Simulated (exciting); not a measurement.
# TaTe (Pm-3m) in exciting: runs at scaled volumes

Single points of TaTe at other volumes, in PBEsol.

Program: exciting sodium. These are calculated values, not measurements. Logs are shortened: lines on timing, memory, paths and dates and some standing lists are left out, and cuts for length are marked.

## (1) Starting point

Symmetry: Pm-3m, No. 221, cubic system. The conventional cell has a = 3.617 Å, b = 3.617 Å, c = 3.617 Å, α = 90.00°, β = 90.00°, γ = 90.00°. Ta (site symmetry m-3m) is surrounded by 8 Te at 3.13 Å. Te (site symmetry m-3m) is surrounded by 8 Ta at 3.13 Å.

The cell was built by a generator and needn't be a form met in nature.

## (2) Equation of state, PBEsol, 22.24 Å³/atom (volume scaled by 0.94)

File input.xml:

```xml
<input>
  <title>TaTe</title>
  <structure speciespath="./" tshift="false">
    <crystal scale="1">
      <basevect>6.695506879168 0.000000000000 0.000000000000</basevect>
      <basevect>0.000000000000 6.695506879168 0.000000000000</basevect>
      <basevect>0.000000000000 0.000000000000 6.695506879168</basevect>
    </crystal>
    <species speciesfile="Ta.xml" rmt="2.3">
      <atom coord="0.000000000000 0.000000000000 0.000000000000"/>
    </species>
    <species speciesfile="Te.xml" rmt="2.3">
      <atom coord="0.500000000000 0.500000000000 0.500000000000"/>
    </species>
  </structure>
  <groundstate do="fromscratch" ngridk="7 7 7" rgkmax="9" gmaxvr="14" lmaxapw="10" lmaxmat="10" lmaxvr="8" xctype="GGA_PBE_SOL" stype="Fermi Dirac" swidth="0.00183747" nempty="14" ValenceRelativity="iora*" epsengy="1e-05" epspot="1e-05" maxscl="60" outputlevel="normal"/>
</input>
```

Potentials or basis: all-electron LAPW+lo, shipped species files, valence relativity iora*.

Started as:

```sh
> OMP_NUM_THREADS=1 exciting_smp
```

INFO.OUT:

```text
================================================================================
EXCITING SODIUM started
[... 10 lines left out ...]

 Lattice vectors (cartesian) :
      6.6955068792      0.0000000000      0.0000000000
      0.0000000000      6.6955068792      0.0000000000
      0.0000000000      0.0000000000      6.6955068792

 Reciprocal lattice vectors (cartesian) :
      0.9384181692      0.0000000000      0.0000000000
      0.0000000000      0.9384181692      0.0000000000
      0.0000000000      0.0000000000      0.9384181692

 Unit cell volume                           :     300.1583171084
 Brillouin zone volume                      :       0.8263979350

 Species :    1 (Ta)
     parameters loaded from                 :    Ta.xml
     name                                   :    tantalum
     nuclear charge                         :     -73.00000000
     electronic charge                      :      73.00000000
     atomic mass                            :  329847.84330000
     muffin-tin radius                      :       2.30000000
     # of radial points in muffin-tin       :     450

     atomic positions (lattice) :
       1 :   0.00000000  0.00000000  0.00000000

 Species :    2 (Te)
     parameters loaded from                 :    Te.xml
     name                                   :    tellurium
     nuclear charge                         :     -52.00000000
     electronic charge                      :      52.00000000
     atomic mass                            :  232600.57070000
     muffin-tin radius                      :       2.30000000
     # of radial points in muffin-tin       :     400

     atomic positions (lattice) :
       1 :   0.50000000  0.50000000  0.50000000

 Total number of atoms per unit cell        :       2

 Spin treatment                             :    spin-unpolarised

 Number of Bravais lattice symmetries       :      48
 Number of crystal symmetries               :      48

 k-point grid                               :       7    7    7
 Total number of k-points                   :      20
 k-point set is reduced with crystal symmetries

 R^MT_min * |G+k|_max (rgkmax)              :       9.00000000
 Species with R^MT_min                      :       1 (Ta)
 Maximum |G+k| for APW functions            :       3.91304348
 Maximum |G| for potential and density      :      14.00000000

 G-vector grid sizes                        :      30    30    30
 Total number of G-vectors                  :   13949

 Maximum angular momentum used for
     APW functions                          :      10
     computing H and O matrix elements      :      10
     potential and density                  :       8
     inner part of muffin-tin               :       2

 Total nuclear charge                       :    -125.00000000
 Total electronic charge                    :     125.00000000
 Total core charge                          :      82.00000000
 Total valence charge                       :      43.00000000

 Number of empty states                     :      14
 Total number of valence states             :      36

 Maximum Hamiltonian size                   :     353
 Maximum number of plane-waves              :     312
 Total number of local-orbitals             :      41

 Exchange-correlation type                  :      22
     PBEsol, Phys. Rev. Lett. 100, 136406 (2008)
     Generalised gradient approximation (GGA)

 Smearing scheme                            :    Fermi-Dirac
 Smearing width                             :       0.00183747

 Using multisecant Broyden potential mixing
[... 6 lines left out ...]
* Groundstate module started                                                   *
********************************************************************************
 Output level for this task is set to normal

++++++++++++++++++++++++++++++++++++++++++++++++++++++++++++++++++++++++++++++++
[... 5 lines left out ...]
+ SCF iteration number :    1                                                  +
++++++++++++++++++++++++++++++++++++++++++++++++++++++++++++++++++++++++++++++++
 Total energy                               :    -22400.90720938
 _______________________________________________________________
 Fermi energy                               :         0.42054234
 Kinetic energy                             :     24728.43754608
 Coulomb energy                             :    -46643.43790123
 Exchange energy                            :      -477.76245058
 Correlation energy                         :        -8.14440365

 DOS at Fermi energy (states/Ha/cell)       :        66.14512608

 Electron charges :
     core                                   :        82.00000000
     core leakage                           :         0.00220329
     valence                                :        43.00000000
     interstitial                           :         6.12830472
     charge in muffin-tin spheres :
                  atom     1    Ta          :        69.89398703
                  atom     2    Te          :        48.97770826
     total charge in muffin-tins            :       118.87169528
     total charge                           :       125.00000000

++++++++++++++++++++++++++++++++++++++++++++++++++++++++++++++++++++++++++++++++
+ SCF iteration number :    2                                                  +
++++++++++++++++++++++++++++++++++++++++++++++++++++++++++++++++++++++++++++++++
 Total energy                               :    -22410.56453888
 _______________________________________________________________
 Fermi energy                               :         0.41451644
 Kinetic energy                             :     24722.55048541
 Coulomb energy                             :    -46647.03435773
 Exchange energy                            :      -477.93475323
 Correlation energy                         :        -8.14591333

 DOS at Fermi energy (states/Ha/cell)       :        68.52455436

 Electron charges :
     core                                   :        82.00000000
     core leakage                           :         0.00217699
     valence                                :        43.00000000
     interstitial                           :         6.05137541
     charge in muffin-tin spheres :
                  atom     1    Ta          :        69.98381675
                  atom     2    Te          :        48.96480785
     total charge in muffin-tins            :       118.94862459
     total charge                           :       125.00000000
[... 281 lines left out ...]
 RMS change in effective potential (target) :  0.269565E-07  ( 0.100000E-04)
 Absolute change in total energy   (target) :  0.615611E-06  ( 0.100000E-04)
 Charge distance                   (target) :  0.128657E-07  ( 0.100000E-04)

++++++++++++++++++++++++++++++++++++++++++++++++++++++++++++++++++++++++++++++++
+ SCF iteration number :   13                                                  +
++++++++++++++++++++++++++++++++++++++++++++++++++++++++++++++++++++++++++++++++
 Total energy                               :    -22415.48079033
 _______________________________________________________________
 Fermi energy                               :         0.40932385
 Kinetic energy                             :     24718.64739260
 Coulomb energy                             :    -46647.97049360
 Exchange energy                            :      -478.01143151
 Correlation energy                         :        -8.14625782

 DOS at Fermi energy (states/Ha/cell)       :        66.85421284

 Electron charges :
     core                                   :        82.00000000
     core leakage                           :         0.00214465
     valence                                :        43.00000000
     interstitial                           :         5.96876860
     charge in muffin-tin spheres :
                  atom     1    Ta          :        70.02183040
                  atom     2    Te          :        49.00940100
     total charge in muffin-tins            :       119.03123140
     total charge                           :       125.00000000

 RMS change in effective potential (target) :  0.898168E-08  ( 0.100000E-04)
 Absolute change in total energy   (target) :  0.579551E-05  ( 0.100000E-04)
 Charge distance                   (target) :  0.311240E-08  ( 0.100000E-04)

++++++++++++++++++++++++++++++++++++++++++++++++++++++++++++++++++++++++++++++++
| Convergency criteria checked for the last 2 iterations                       +
| Convergence targets achieved. Performing final SCF iteration                 +
++++++++++++++++++++++++++++++++++++++++++++++++++++++++++++++++++++++++++++++++
 Total energy                               :    -22415.48078810
 _______________________________________________________________
 Fermi energy                               :         0.40932385
 Kinetic energy                             :     24718.64739401
 Coulomb energy                             :    -46647.97049282
 Exchange energy                            :      -478.01143147
 Correlation energy                         :        -8.14625782

 DOS at Fermi energy (states/Ha/cell)       :        66.85420659

 Electron charges :
     core                                   :        82.00000000
     core leakage                           :         0.00214465
     valence                                :        43.00000000
     interstitial                           :         5.96876864
     charge in muffin-tin spheres :
                  atom     1    Ta          :        70.02183033
                  atom     2    Te          :        49.00940104
     total charge in muffin-tins            :       119.03123136
     total charge                           :       125.00000000

++++++++++++++++++++++++++++++++++++++++++++++++++++++++++++++++++++++++++++++++
[... 7 lines left out ...]

--------------------------------------------------------------------------------
- CAUTION! Warnings have been written in file WARNING.OUT !                    -
--------------------------------------------------------------------------------
================================================================================
| EXCITING SODIUM stopped                                                      =
================================================================================
```

Wall time 48 s (1 thread of Intel Xeon Platinum 8488C (Sapphire Rapids), shared host); peak memory 0.14 GiB.

Results:

```yaml
Free_energy: -609956.3261 eV
Band_gap_on_the_k_mesh: none (metal or under the smearing width)
All_electrons_inside_the_program's_atomic_spheres: Ta 70.02; Te 49.01 (radii Ta 2.3, Te 2.3 bohr)
```

Caveat: the log's total energy holds no entropy term; the free energy is that total less TS from the occupations.

## (3) Equation of state, PBEsol, 22.71 Å³/atom (volume scaled by 0.96)

input.xml: that of step 2 with these lines changed.

```diff
@@ -4,5 +4,5 @@
     <crystal scale="1">
-      <basevect>6.695506879168 0.000000000000 0.000000000000</basevect>
-      <basevect>0.000000000000 6.695506879168 0.000000000000</basevect>
-      <basevect>0.000000000000 0.000000000000 6.695506879168</basevect>
+      <basevect>6.742659889702 0.000000000000 0.000000000000</basevect>
+      <basevect>0.000000000000 6.742659889702 0.000000000000</basevect>
+      <basevect>0.000000000000 0.000000000000 6.742659889702</basevect>
     </crystal>
```

Potentials or basis: all-electron LAPW+lo, shipped species files, valence relativity iora*.

Started as:

```sh
> OMP_NUM_THREADS=1 exciting_smp
```

It took 50 s on 1 thread of Intel Xeon Platinum 8488C (Sapphire Rapids), shared host; peak memory 0.14 GiB.

The run converged. Its results:

* Free energy: -609956.2232 eV
* Band gap on the k mesh: none (metal or under the smearing width)
* All electrons inside the program's atomic spheres: Ta 70.00; Te 49.00 (radii Ta 2.3, Te 2.3 bohr)

Caveat: the log's total energy holds no entropy term; the free energy is that total less TS from the occupations.

## (4) Equation of state, PBEsol, 23.19 Å³/atom (volume scaled by 0.98)

input.xml: that of step 3 with these lines changed.

```diff
@@ -4,5 +4,5 @@
     <crystal scale="1">
-      <basevect>6.742659889702 0.000000000000 0.000000000000</basevect>
-      <basevect>0.000000000000 6.742659889702 0.000000000000</basevect>
-      <basevect>0.000000000000 0.000000000000 6.742659889702</basevect>
+      <basevect>6.789162461795 0.000000000000 0.000000000000</basevect>
+      <basevect>0.000000000000 6.789162461795 0.000000000000</basevect>
+      <basevect>0.000000000000 0.000000000000 6.789162461795</basevect>
     </crystal>
```

Started as:

```sh
> OMP_NUM_THREADS=1 exciting_smp
```

Wall time 52 s (1 thread of Intel Xeon Platinum 8488C (Sapphire Rapids), shared host); peak memory 0.14 GiB.

Results (log left out):

```yaml
Free_energy: -609956.1137 eV
Band_gap_on_the_k_mesh: none (metal or under the smearing width)
All_electrons_inside_the_program's_atomic_spheres: Ta 69.99; Te 48.98 (radii Ta 2.3, Te 2.3 bohr)
```

Caveat: the log's total energy holds no entropy term; the free energy is that total less TS from the occupations.

## (5) Equation of state, PBEsol, 23.66 Å³/atom

input.xml: that of step 4 with these lines changed.

```diff
@@ -4,5 +4,5 @@
     <crystal scale="1">
-      <basevect>6.789162461795 0.000000000000 0.000000000000</basevect>
-      <basevect>0.000000000000 6.789162461795 0.000000000000</basevect>
-      <basevect>0.000000000000 0.000000000000 6.789162461795</basevect>
+      <basevect>6.835036572773 0.000000000000 0.000000000000</basevect>
+      <basevect>0.000000000000 6.835036572773 0.000000000000</basevect>
+      <basevect>0.000000000000 0.000000000000 6.835036572773</basevect>
     </crystal>
```

Started as:

```sh
> OMP_NUM_THREADS=1 exciting_smp
```

Wall time 49 s (1 thread of Intel Xeon Platinum 8488C (Sapphire Rapids), shared host); peak memory 0.15 GiB.

The run converged. Its results:

* Free energy: -609955.9959 eV
* Band gap on the k mesh: none (metal or under the smearing width)
* All electrons inside the program's atomic spheres: Ta 69.97; Te 48.97 (radii Ta 2.3, Te 2.3 bohr)

Caveat: the log's total energy holds no entropy term; the free energy is that total less TS from the occupations.

## (6) Equation of state, PBEsol, 24.13 Å³/atom (volume scaled by 1.02)

input.xml: that of step 5 with these lines changed.

```diff
@@ -4,5 +4,5 @@
     <crystal scale="1">
-      <basevect>6.835036572773 0.000000000000 0.000000000000</basevect>
-      <basevect>0.000000000000 6.835036572773 0.000000000000</basevect>
-      <basevect>0.000000000000 0.000000000000 6.835036572773</basevect>
+      <basevect>6.880303034757 0.000000000000 0.000000000000</basevect>
+      <basevect>0.000000000000 6.880303034757 0.000000000000</basevect>
+      <basevect>0.000000000000 0.000000000000 6.880303034757</basevect>
     </crystal>
```

Potentials or basis: all-electron LAPW+lo, shipped species files, valence relativity iora*.

Started as:

```sh
> OMP_NUM_THREADS=1 exciting_smp
```

Wall time 53 s (1 thread of Intel Xeon Platinum 8488C (Sapphire Rapids), shared host); peak memory 0.15 GiB.

It converged, with:

* Free energy: -609955.8729 eV
* Band gap on the k mesh: none (metal or under the smearing width)
* All electrons inside the program's atomic spheres: Ta 69.96; Te 48.96 (radii Ta 2.3, Te 2.3 bohr)

Caveat: the log's total energy holds no entropy term; the free energy is that total less TS from the occupations.

## (7) Equation of state, PBEsol, 24.61 Å³/atom (volume scaled by 1.04)

input.xml: that of step 6 with these lines changed.

```diff
@@ -4,5 +4,5 @@
     <crystal scale="1">
-      <basevect>6.880303034757 0.000000000000 0.000000000000</basevect>
-      <basevect>0.000000000000 6.880303034757 0.000000000000</basevect>
-      <basevect>0.000000000000 0.000000000000 6.880303034757</basevect>
+      <basevect>6.924981579133 0.000000000000 0.000000000000</basevect>
+      <basevect>0.000000000000 6.924981579133 0.000000000000</basevect>
+      <basevect>0.000000000000 0.000000000000 6.924981579133</basevect>
     </crystal>
```

Started as:

```sh
> OMP_NUM_THREADS=1 exciting_smp
```

Run time: 54 s. Hardware: 1 thread of Intel Xeon Platinum 8488C (Sapphire Rapids), shared host; peak memory 0.15 GiB.

It converged, with:

* Free energy: -609955.7447 eV
* Band gap on the k mesh: none (metal or under the smearing width)
* All electrons inside the program's atomic spheres: Ta 69.95; Te 48.95 (radii Ta 2.3, Te 2.3 bohr)

Caveat: the log's total energy holds no entropy term; the free energy is that total less TS from the occupations.

## (8) Equation of state, PBEsol, 25.08 Å³/atom (volume scaled by 1.06)

input.xml: that of step 7 with these lines changed.

```diff
@@ -4,5 +4,5 @@
     <crystal scale="1">
-      <basevect>6.924981579133 0.000000000000 0.000000000000</basevect>
-      <basevect>0.000000000000 6.924981579133 0.000000000000</basevect>
-      <basevect>0.000000000000 0.000000000000 6.924981579133</basevect>
+      <basevect>6.969090931386 0.000000000000 0.000000000000</basevect>
+      <basevect>0.000000000000 6.969090931386 0.000000000000</basevect>
+      <basevect>0.000000000000 0.000000000000 6.969090931386</basevect>
     </crystal>
```

Started as:

```sh
> OMP_NUM_THREADS=1 exciting_smp
```

It took 56 s on 1 thread of Intel Xeon Platinum 8488C (Sapphire Rapids), shared host; peak memory 0.15 GiB.

The run converged. Its results:

```yaml
Free_energy: -609955.6131 eV
Band_gap_on_the_k_mesh: none (metal or under the smearing width)
All_electrons_inside_the_program's_atomic_spheres: Ta 69.93; Te 48.95 (radii Ta 2.3, Te 2.3 bohr)
```

Caveat: the log's total energy holds no entropy term; the free energy is that total less TS from the occupations.
